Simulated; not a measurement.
## Si started on a Ti site in rutile TiO2, 72 atoms, charge 0

All numbers come from an electronic-structure code (PAW, plane waves, no spin–orbit coupling) at the single k point (¼, ¼, ¼) without its symmetry partners. The atoms were relaxed with PBEsol in a fixed cell; other functionals are single points on those atoms unless said otherwise. The valence top and gap of the host come from its small cell on a dense mesh, with the band extrema sought between the mesh points, lined up by the mean potential, PBEsol gap 1.87 eV, HSE06 gap 3.40 eV.

Relaxed structure:

```
Ti Si O
1.0
     9.18283    0.00000    0.00000
     0.00000    9.18283    0.00000
     0.00000    0.00000    8.81661
Ti Si O
23 1 48
Direct
  0.00844 0.99656 0.00487
  0.00244 0.00242 0.33300
  0.99047 0.00202 0.66098
  0.99799 0.50232 0.00027
  0.99986 0.49994 0.33298
  0.00229 0.49728 0.66574
  0.49705 0.00247 0.99967
  0.49966 0.99996 0.33303
  0.50345 0.99726 0.66639
  0.51366 0.48991 0.99789
  0.48689 0.51050 0.66810
  0.25656 0.25986 0.17342
  0.25306 0.24869 0.50573
  0.24669 0.24716 0.83825
  0.26350 0.73614 0.16609
  0.24964 0.75047 0.49666
  0.24558 0.75466 0.83237
  0.75035 0.24921 0.16909
  0.73638 0.26366 0.49951
  0.75484 0.24546 0.83332
  0.74821 0.75248 0.16168
  0.74492 0.74138 0.49161
  0.75225 0.75086 0.82810
  0.50035 0.50030 0.33298
  0.15305 0.15266 0.00071
  0.15535 0.15545 0.33235
  0.15338 0.15296 0.66560
  0.15489 0.65038 0.00078
  0.15258 0.65188 0.33305
  0.15633 0.64933 0.66551
  0.64960 0.15592 0.00037
  0.65229 0.15213 0.33302
  0.64988 0.15546 0.66519
  0.65273 0.64999 0.99989
  0.64376 0.64363 0.33355
  0.64983 0.65224 0.66638
  0.35017 0.34768 0.99969
  0.35655 0.35661 0.33235
  0.34755 0.35005 0.66608
  0.35024 0.84464 0.00073
  0.34776 0.84798 0.33288
  0.35065 0.84408 0.66557
  0.84394 0.35064 0.00041
  0.84745 0.34823 0.33293
  0.84532 0.34959 0.66514
  0.84694 0.84709 0.00005
  0.84437 0.84412 0.33359
  0.84704 0.84715 0.66557
  0.09802 0.40236 0.16591
  0.09760 0.40197 0.49923
  0.09656 0.40089 0.83362
  0.09754 0.90248 0.16727
  0.09821 0.90184 0.49959
  0.09859 0.90136 0.83315
  0.59256 0.40741 0.18110
  0.59252 0.40753 0.48346
  0.59666 0.40388 0.82862
  0.59785 0.90248 0.16614
  0.59797 0.90235 0.49959
  0.59900 0.90343 0.83353
  0.40213 0.09780 0.16654
  0.40227 0.09766 0.49973
  0.40121 0.09654 0.83256
  0.40770 0.59268 0.18253
  0.40768 0.59282 0.48486
  0.40344 0.59612 0.83746
  0.90195 0.09828 0.16622
  0.90246 0.09748 0.49859
  0.90158 0.09862 0.83260
  0.90267 0.59792 0.16659
  0.90227 0.59754 0.50028
  0.90357 0.59893 0.83239
```

Chemical potentials μ are those of reference phases of the elements at zero temperature by the same functional (the usual solids, diamond for C, grey Sn, and the molecules H2, N2, O2, F2, Cl2, Br2 and S8).

```tsv
functional	E(defect) − E(host) − Σ nμ + q·E_VBM (eV)	monopole (eV)	alignment (eV)	formation energy at E_F = VBM (eV)	moment (μB)	wall time, shared host
PBEsol	1.52	0.00	0.00	1.52	0 (no spin)	3 min on 7 threads of Neoverse-V2 (relaxation)
HSE06	2.00	0.00	0.00	2.00	0 (no spin)	6.5 min on 7 threads of Neoverse-V2
```

HSE06 one-electron levels near the gap (the ten most localised at most), from the host's valence top:

```tsv
level (eV)	spin	filling	atoms sharing it	element of the atom with most weight
-0.23	both	2.00	44.8	spread
3.51	both	0.00	19.1	Ti
3.55	both	0.00	26.0	spread
3.56	both	0.00	24.6	spread
3.64	both	0.00	23.2	spread
```

All elements are taken at their own reference at once; growth conditions shift these energies, within the limits that competing phases set.

One k point and a cell of this size can leave errors of several tenths of an eV in such numbers.
